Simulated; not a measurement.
Crystal: GePd.

```
Ge Pd
1.0
     3.17167    0.00000    0.00000
     0.00000    3.17167    0.00000
     0.00000    0.00000    3.17167
Ge Pd
1 1
Direct
  0.00000 0.00000 0.00000
  0.50000 0.50000 0.50000
```

The cell was built by a generator and needn't be a form met in nature.

Program: an electronic-structure code. Alike in all runs: task band structure; potentials or basis built-in PAW; no spin polarisation; cell as given; k mesh 8 × 8 × 8; cutoff (eV) 420; smearing fermi-dirac 0.05 eV.

Q: Order these runs on this cell by their pressure, lowest first.
A. level PBEsol
B. level BLYP
C. level LDA
D. level RPBE

A: C (-9.6 GPa), A (-6.1 GPa), D (3.4 GPa), B (9.3 GPa).

Caveats: the PAW data sets come from PBE, with cores solved anew for the run's functional, which leaves a small shift of forces and pressure.

Runs at the PBE level aren't shown here.

Cost: 4 timed runs behind this (inputs of 2 atoms) took 1.3 to 1.6 s of wall time each, on 2 threads of Arm Neoverse V2. The hosts were shared, and the program was a development build.
